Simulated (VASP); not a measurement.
# Ta3Si (R-3) in VASP: single point with PBE

Aim: the single point of Ta3Si with PBE.

Program: VASP 6.6.1. These are calculated values, not measurements. Logs are shortened: lines on timing, memory, paths and dates and some standing lists are left out, and cuts for length are marked.

### Step 1. Starting point

Symmetry: R-3, No. 148, trigonal system. Conventional cell: a = 5.544 Å, b = 5.544 Å, c = 16.813 Å, α = 90.00°, β = 90.00°, γ = 120.00°. Around Ta (site symmetry 1) lie 2 Si at 2.56 Å and 3 Ta at 2.81 to 2.84 Å. Si (site symmetry 3) has 6 Ta at 2.56 Å as nearest neighbours.

The cell was built by a generator and needn't be a form met in nature.

### Step 2. Single point, PBE

Input file INCAR:

```
SYSTEM = Ta3Si
PREC     = Accurate       ! precision mode
ENCUT    = 520            ! plane-wave cutoff, eV
EDIFF    = 1E-7           ! SCF threshold, eV
ISMEAR   = 0              ! smearing method
SIGMA    = 0.1            ! smearing width, eV
LREAL    = .False.        ! projectors in reciprocal space
LASPH    = .True.         ! aspherical terms in the spheres
NELM     = 100            ! most SCF steps
ALGO     = Fast           ! electronic algorithm
ISIF     = 2              ! what is computed and relaxed
LWAVE    = .False.        ! write WAVECAR
LCHARG   = .True.         ! write CHGCAR
GGA      = PE             ! functional
LELF     = .True.         ! ELF
LVHAR    = .True.       
NBANDS   = 47             ! bands
```

Input file KPOINTS:

```
Automatic mesh
0
Gamma
  6 6 6
  0 0 0
```

Input file POSCAR:

```
Ta3Si
1.0
    2.7720913460      1.6004676848      5.6042277345
   -2.7720913460      1.6004676848      5.6042277345
    0.0000000000     -3.2009353697      5.6042277345
Ta Si
6 2
Direct
    0.1079488336      0.4203630996      0.7811141659
    0.7811141659      0.1079488336      0.4203630996
    0.4203630996      0.7811141659      0.1079488336
    0.8920511664      0.5796369004      0.2188858341
    0.2188858341      0.8920511664      0.5796369004
    0.5796369004      0.2188858341      0.8920511664
    0.3319793696      0.3319793696      0.3319793696
    0.6680206304      0.6680206304      0.6680206304
```

Potentials or basis: VASP PAW PBE potentials, release 64 (Ta_pv, Si).

Run with:

```bash
> cat potpaw_PBE.64/Ta_pv/POTCAR potpaw_PBE.64/Si/POTCAR > POTCAR
> mpirun -np 1 vasp_std > vasp.out
```

OUTCAR:

```text
SYSTEM = Ta3Si
   PREC = Accurate
   ENCUT = 520
   EDIFF = 1E-7
   ISMEAR = 0
   LREAL = .False.
   LASPH = .True.
   NELM = 100
   ISIF = 2
   GGA = PE

 ion  position               nearest neighbor table
   1  0.108  0.420  0.781-   8 2.56   7 2.56   4 2.81   5 2.84   6 2.84   3 3.07   2 3.07   2 3.23
                             3 3.23   3 3.30   2 3.30
   2  0.781  0.108  0.420-   8 2.56   7 2.56   5 2.81   4 2.84   6 2.84   3 3.07   1 3.07   3 3.23
                             1 3.23   1 3.30   3 3.30
   3  0.420  0.781  0.108-   8 2.56   7 2.56   6 2.81   4 2.84   5 2.84   2 3.07   1 3.07   2 3.23
                             1 3.23   1 3.30   2 3.30
   4  0.892  0.580  0.219-   7 2.56   8 2.56   1 2.81   2 2.84   3 2.84   6 3.07   5 3.07   5 3.23
                             6 3.23   6 3.30   5 3.30
   5  0.219  0.892  0.580-   7 2.56   8 2.56   2 2.81   1 2.84   3 2.84   6 3.07   4 3.07   6 3.23
                             4 3.23   4 3.30   6 3.30
   6  0.580  0.219  0.892-   7 2.56   8 2.56   3 2.81   1 2.84   2 2.84   5 3.07   4 3.07   5 3.23
                             4 3.23   4 3.30   5 3.30
   7  0.332  0.332  0.332-   5 2.56   4 2.56   6 2.56   3 2.56   2 2.56   1 2.56
   8  0.668  0.668  0.668-   2 2.56   1 2.56   3 2.56   6 2.56   5 2.56   4 2.56

  LATTYP: Found a trigonal (rhomboedric) cell.
 ALAT       =     6.4539411014
 COS(alpha) =     0.6310265863

  Lattice vectors:

 A1 = (   2.7720913460,   1.6004676848,   5.6042277345)
 A2 = (  -2.7720913460,   1.6004676848,   5.6042277345)
 A3 = (   0.0000000000,  -3.2009353697,   5.6042277345)

Analysis of symmetry for initial positions (statically):
=====================================================================
 Subroutine PRICEL returns:
 Original cell was already a primitive cell.

 Routine SETGRP: Setting up the symmetry group for a
 trigonal (rhombohedral) supercell.

 Subroutine GETGRP returns: Found  6 space group operations
 (whereof  6 operations were pure point group operations)
 out of a pool of 12 trial point group operations.

The static configuration has the point symmetry S_6 .

Analysis of symmetry for dynamics (positions and initial velocities):
=====================================================================
 Subroutine PRICEL returns:
 Original cell was already a primitive cell.

 Routine SETGRP: Setting up the symmetry group for a
 trigonal (rhombohedral) supercell.

 Subroutine GETGRP returns: Found  6 space group operations
 (whereof  6 operations were pure point group operations)
 out of a pool of 12 trial point group operations.

The dynamic configuration has the point symmetry S_6 .

 Subroutine INISYM returns: Found  6 space group operations
 (whereof  6 operations are pure point group operations),
 and found     1 'primitive' translations

----------------------------------------------------------------------------------------

                                     Primitive cell

  volume of cell :     149.1837

  direct lattice vectors                    reciprocal lattice vectors
     2.772091346  1.600467685  5.604227735     0.180369237  0.104136227  0.059478906
    -2.772091346  1.600467685  5.604227735    -0.180369237  0.104136227  0.059478906
     0.000000000 -3.200935370  5.604227735     0.000000000 -0.208272455  0.059478906

  length of vectors
     6.453941101  6.453941101  6.453941101     0.216599066  0.216599066  0.216599066

  position of ions in fractional coordinates (direct lattice)
     0.107948834  0.420363100  0.781114166
     0.781114166  0.107948834  0.420363100
     0.420363100  0.781114166  0.107948834
     0.892051166  0.579636900  0.218885834
     0.218885834  0.892051166  0.579636900
     0.579636900  0.218885834  0.892051166
     0.331979370  0.331979370  0.331979370
     0.668020630  0.668020630  0.668020630

  ion indices of the primitive-cell ions
   primitive index   ion index
                 1           1
                 2           2
                 3           3
                 4           4
                 5           5
                 6           6
                 7           7
                 8           8

----------------------------------------------------------------------------------------

 KPOINTS: Automatic mesh

Automatic generation of k-mesh.
 Grid dimensions read from file:
 generate k-points for:    6    6    6

 Generating k-lattice:

  Cartesian coordinates                     Fractional coordinates (reciprocal lattice)
     0.030061539  0.017356038  0.009913151     0.166666667  0.000000000 -0.000000000
    -0.030061539  0.017356038  0.009913151     0.000000000  0.166666667 -0.000000000
     0.000000000 -0.034712076  0.009913151    -0.000000000 -0.000000000  0.166666667

  Length of vectors
     0.036099844  0.036099844  0.036099844

  Shift w.r.t. Gamma in fractional coordinates (k-lattice)
     0.000000000  0.000000000  0.000000000

 Subroutine IBZKPT returns following result:
 ===========================================

 Found     40 irreducible k-points:

 Following reciprocal coordinates:
            Coordinates               Weight
  0.000000  0.000000  0.000000      1.000000
  0.166667 -0.000000 -0.000000      6.000000
  0.333333  0.000000 -0.000000      6.000000
  0.500000  0.000000  0.000000      3.000000
  0.166667  0.166667 -0.000000      6.000000
  0.333333  0.166667  0.000000      6.000000
[... 16 lines left out ...]
  0.333333  0.333333  0.166667      6.000000
  0.500000  0.333333  0.166667      6.000000
 [... further k-points ...]
   k-points           NKPTS =     40   k-points in BZ     NKDIM =     40   number of bands    NBANDS=     47
   number of dos      NEDOS =    301   number of ions     NIONS =      8
   total plane-waves  NPLWV = 110592
   dimension x,y,z NGX =    48 NGY =   48 NGZ =   48
   dimension x,y,z NGXF=    96 NGYF=   96 NGZF=   96
   ions per type =               6   2
   NGX,Y,Z   is equivalent  to a cutoff of  12.36, 12.36, 12.36 a.u.
   NGXF,Y,Z  is equivalent  to a cutoff of  24.73, 24.73, 24.73 a.u.
 SYSTEM =  Ta3Si
   PREC   = accura    normal or accurate (medium, high low for compatibility)
   ISTART =      0    job   : 0-new  1-cont  2-samecut
   ICHARG =      2    charge: 1-file 2-atom 10-const
   ISPIN  =      1    spin polarized calculation?
   LNONCOLLINEAR =      F non collinear calculations
   LSORBIT =      F    spin-orbit coupling
   LASPH  =      T    aspherical Exc in radial PAW
   ENCUT  =  520.0 eV  38.22 Ry    6.18 a.u.  12.00 12.00 12.00*2*pi/ulx,y,z
   NELM   =    100;   NELMIN=  2; NELMDL= -5     # of ELM steps
   EDIFF  = 0.1E-06   stopping-criterion for ELM
   LREAL  =      F    real-space projection
   EDIFFG = 0.1E-05   stopping-criterion for IOM
   NSW    =      0    number of steps for IOM
   IBRION =     -1    ionic relax: 0-MD 1-quasi-New 2-CG
   NFREE  =      0    steps in history (QN), initial steepest desc. (CG)
   ISIF   =      2    stress and relaxation
   ISYM   =      2    0-nonsym 1-usesym 2-fastsym
   POTIM  = 0.5000    time-step for ionic-motion
   TEBEG  =    0.0;   TEEND  =   0.0 temperature during run
   PSTRESS=    0.0 pullay stress
   NELECT =      74.0000    total number of electrons
   NUPDOWN=      -1.0000    fix difference up-down
   EMIN   =  10.00;   EMAX   =-10.00  energy-range for DOS
   EFERMI =   0.00;   METHOD = LEGACY
   ISMEAR =     0;   SIGMA  =   0.10  broadening in eV -4-tet -1-fermi 0-gaus
   EFERMI_NEDOS =   21; number of points for ismear=-14 and -15
   IALGO  =     68    algorithm
   IMIX   =      4    mixing-type and parameters
     AMIX     =   0.40;   BMIX     =  1.00
     AMIX_MAG =   1.60;   BMIX_MAG =  1.00
  volume/ion in A,a.u.               =      18.65       125.84
  Fermi-wavevector in a.u.,A,eV,Ry     =   1.295920  2.448934 22.849748  1.679409
  Thomas-Fermi vector in A             =   2.427409
   LORBIT       =      0    0 simple, 1 ext, 2 COOP (PROOUT), +10 PAW based schemes
   GGA     = PE    functional components
   LHFCALC =     F    Hartree Fock is set to
   AEXX    =    0.0000 exact exchange contribution
   IVDW    =     0    specifies the selected vdW correction
   LEPSILON=     F    determine dielectric tensor
   LRPA    =     F    only Hartree local field effects (RPA)
 non-spin polarized calculation
 RMM-DIIS sequential band-by-band and
 Gauss-broadening in eV      SIGMA  =   0.10
  energy-cutoff  :      520.00
  volume of cell :      149.18
 maximum number of plane-waves:      4047
   NGX = 23   NGY = 23   NGZ = 23

 number of electron      73.9999999 magnetization

 Free energy of the ion-electron system (eV)
  ---------------------------------------------------
  ext. energy  EPLUGINS =         0.00000000
  ---------------------------------------------------
  free energy    TOTEN  =       -80.12919353 eV

  energy without entropy =      -80.08414852  energy(sigma->0) =      -80.10667102

 E-fermi :   5.8605     XC(G=0): -11.8025

 val. band max:        5.8595401138   @ k =  -0.3333   0.3333   0.0000
 cond. band min:       5.8638952158   @ k =  -0.1667   0.1667   0.0000
 fundamental gap:      0.0043551020
 Fermi energy:         5.8604536526

 k-point     1 :       0.0000    0.0000    0.0000
  band No.  band energies     occupation
      1     -28.8497      2.00000
      2     -28.7309      2.00000
      3     -28.7309      2.00000
      4     -28.6859      2.00000
      5     -28.6859      2.00000
      6     -28.6625      2.00000
[... 39 lines left out ...]
     46       8.3876      0.00000
     47       8.6766      0.00000

 k-point     2 :       0.1667   -0.0000   -0.0000
  band No.  band energies     occupation
      1     -28.8374      2.00000
      2     -28.7653      2.00000
      3     -28.7431      2.00000
      4     -28.7219      2.00000
      5     -28.6882      2.00000
      6     -28.6070      2.00000
[... 39 lines left out ...]
     46       8.2488      0.00000
     47       8.3563      0.00000

 k-point     3 :       0.3333    0.0000   -0.0000
  band No.  band energies     occupation
      1     -28.8121      2.00000
      2     -28.7933      2.00000
      3     -28.7685      2.00000
      4     -28.7413      2.00000
      5     -28.6629      2.00000
      6     -28.5410      2.00000
[... 39 lines left out ...]
     46       8.1828      0.00000
     47       8.4628      0.00000

 k-point     4 :       0.5000    0.0000    0.0000
  band No.  band energies     occupation
      1     -28.8140      2.00000
      2     -28.7856      2.00000
      3     -28.7798      2.00000
      4     -28.7435      2.00000
      5     -28.5957      2.00000
      6     -28.5820      2.00000
[... 939 lines left out ...]
     46       8.4362      0.00000
     47       8.6222      0.00000

 k-point    23 :       0.3333    0.3333    0.1667
  band No.  band energies     occupation
      1     -28.8187      2.00000
      2     -28.7628      2.00000
      3     -28.7359      2.00000
      4     -28.7191      2.00000
      5     -28.6884      2.00000
      6     -28.6065      2.00000
[... 39 lines left out ...]
     46       8.4815      0.00000
     47       8.6216      0.00000

 k-point    24 :       0.5000    0.3333    0.1667
  band No.  band energies     occupation
      1     -28.8000      2.00000
      2     -28.7809      2.00000
      3     -28.7505      2.00000
      4     -28.7256      2.00000
      5     -28.7020      2.00000
      6     -28.5428      2.00000
[... 39 lines left out ...]
     46       8.4963      0.00000
     47       8.7889      0.00000

 [... further k-points ...]
[... 5 lines left out ...]
  --------------------------------------------------------------------------------------
  -------------------------------------------------------------------------------------
  Total       -0.0168931     -0.0168931      0.0615695      0.0000002     -0.0000000      0.0000000
  in kB       -0.1814256     -0.1814256      0.6612334      0.0000022     -0.0000000      0.0000000
  external PRESSURE =       0.0994607 kB  Pullay stress =       0.0000000 kB

 VOLUME and BASIS-vectors are now :
 -----------------------------------------------------------------------------
  energy-cutoff  :      520.00
  volume of cell :      149.18
      direct lattice vectors                 reciprocal lattice vectors
     2.772091346  1.600467685  5.604227735     0.180369237  0.104136227  0.059478906
    -2.772091346  1.600467685  5.604227735    -0.180369237  0.104136227  0.059478906
     0.000000000 -3.200935370  5.604227735     0.000000000 -0.208272455  0.059478906

 POSITION                                       TOTAL-FORCE (eV/Angst)
 -----------------------------------------------------------------------------------
     -0.86604     -1.65475      7.33832         0.012291     -0.015457      0.013945
      1.86608      0.07736      7.33832         0.007241      0.018373      0.013945
     -1.00003      1.57739      7.33832        -0.019531     -0.002916      0.013945
      0.86604      1.65475      9.47436        -0.012291      0.015457     -0.013945
     -1.86608     -0.07736      9.47436        -0.007241     -0.018373     -0.013945
      1.00003     -1.57739      9.47436         0.019531      0.002916     -0.013945
      0.00000     -0.00000      5.58146        -0.000000     -0.000000      0.030535
      0.00000     -0.00000     11.23122        -0.000000      0.000000     -0.030535
 -----------------------------------------------------------------------------------
    total drift:                                0.000000     -0.000000      0.000000

  FREE ENERGIE OF THE ION-ELECTRON SYSTEM (eV)
  ---------------------------------------------------
  free  energy   TOTEN  =       -80.1291935307 eV

  energy  without entropy=      -80.0841485173  energy(sigma->0) =      -80.10667102
```

It took 7.1 min on 1 thread of Intel Xeon Platinum 8259CL at 2.50GHz (Skylake/Cascade Lake), shared host; peak memory 0.44 GiB.

Results:

| Item | Value |
| --- | --- |
| Free energy | -80.1292 eV |
| Pressure | 0.0 GPa |
| Largest force | 0.031 eV/Å |
| Band gap on the k mesh | none (metal or under the smearing width) |

Forces on the atoms (eV/Å):
```
Ta   0.012 -0.015  0.014
Ta   0.007  0.018  0.014
Ta  -0.020 -0.003  0.014
Ta  -0.012  0.015 -0.014
Ta  -0.007 -0.018 -0.014
Ta   0.020  0.003 -0.014
Si   0.000  0.000  0.031
Si   0.000  0.000 -0.031
```

Stress tensor (GPa, compression positive):
```
-0.02  0.00  0.00
 0.00 -0.02  0.00
 0.00  0.00  0.07
```

The run has no spin-orbit coupling, so splittings on Ta are missing.
